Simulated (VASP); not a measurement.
# Ti: relaxation of the cell

Ti, P6_3/mmc (no. 194), 2 atoms in the cell. LDA; PAW potentials Ti_sv (LDA set).

The cell is changed on purpose: volume scaled by 1.1.

What the run is for: cell; Relaxation passes: 3.

## Input

INCAR.step1:
```
SYSTEM = Ti
GGA      = CA             ! functional
ISMEAR   = 1              ! smearing method
SIGMA    = 0.05           ! smearing width, eV
LWAVE    = .FALSE.        ! write WAVECAR
LCHARG   = .FALSE.        ! write CHGCAR
NSW      = 80             ! ionic steps
PREC     = Accurate       ! precision mode
LASPH    = .TRUE.         ! aspherical terms in the spheres
LREAL    = .FALSE.        ! projectors in reciprocal space
ALGO     = Normal         ! electronic algorithm
EDIFF    = 1E-7           ! SCF threshold, eV
NELM     = 120            ! most SCF steps
GGA_COMPAT= .FALSE.      
IBRION   = 2              ! ionic algorithm
ISIF     = 3              ! what is computed and relaxed
EDIFFG   = -0.002         ! ionic threshold
NELMIN   = 4            
ENCUT    = 720            ! plane-wave cutoff, eV
KPAR     = 4            
POTIM    = 0.5            ! step
```

INCAR.step4, as INCAR.step1 but for:
```
- NSW = 80
- IBRION = 2
- ISIF = 3
- EDIFFG = -0.002
- NELMIN = 4
- POTIM = 0.5
+ ISIF = 2
```

KPOINTS:
```
Automatic mesh
0
Gamma
  14 14 8
  0 0 0
```

POSCAR.step1:
```
Ti
1.0
    3.0452263406      0.0000000000      0.0000000000
   -1.5226131703      2.6372433713      0.0000000000
    0.0000000000      0.0000000000      4.8310709403
Ti
2
Direct
    0.6666666667      0.3333333333      0.7500000000
    0.3333333333      0.6666666667      0.2500000000
```

Commands (each step's output is kept before the next begins):
```
cat potpaw_LDA.64/Ti_sv/POTCAR > POTCAR
cp INCAR.step1 INCAR
cp POSCAR.step1 POSCAR
mpirun -np 4 vasp_std > vasp.out
cp CONTCAR POSCAR
mpirun -np 4 vasp_std > vasp.out
cp CONTCAR POSCAR
mpirun -np 4 vasp_std > vasp.out
cp CONTCAR POSCAR
cp INCAR.step4 INCAR
mpirun -np 4 vasp_std > vasp.out
```

## Result

- Volume (A^3): 32.172
- Pressure left (GPa): 0.01
- Ionic steps: 16
- SCF steps in all: 153

Ionic steps, the passes one after another, each with its plane waves set up anew:

| Step | Energy (eV) | Volume (A^3/atom) | Pressure (GPa) | SCF steps |
|---|---|---|---|---|
| 1 | -16.69801 | 19.3992 | -16.94 | 14 |
| 2 | -16.88897 | 14.1919 | 19.61 | 15 |
| 3 | -17.10161 | 16.1259 | -0.28 | 12 |
| 4 | -17.10164 | 16.0645 | 0.20 | 9 |
| 5 | -17.10166 | 16.1080 | -0.14 | 9 |
| 6 | -17.10167 | 16.0913 | -0.01 | 8 |
| 7 | -17.10167 | 16.0908 | -0.01 | 4 |
| 8 | -17.10166 | 16.0776 | 0.10 | 8 |
| 9 | -17.10167 | 16.0895 | 0.01 | 8 |
| 10 | -17.10046 | 16.0895 | -0.02 | 14 |
| 11 | -17.10046 | 16.0854 | 0.00 | 6 |
| 12 | -17.10045 | 16.0854 | 0.01 | 14 |
| 13 | -17.10045 | 16.0887 | -0.01 | 6 |
| 14 | -17.10045 | 16.0876 | -0.03 | 4 |
| 15 | -17.10045 | 16.0864 | -0.03 | 4 |
| 16 | -17.10045 | 16.0859 | -0.01 | 4 |

The volume after each pass is 16.0895, 16.0854, 16.0859 A^3/atom.

VASP 6.6.1 took 136 s on 4 cores (Intel Xeon 6975P-C (Granite Rapids)), a shared host.
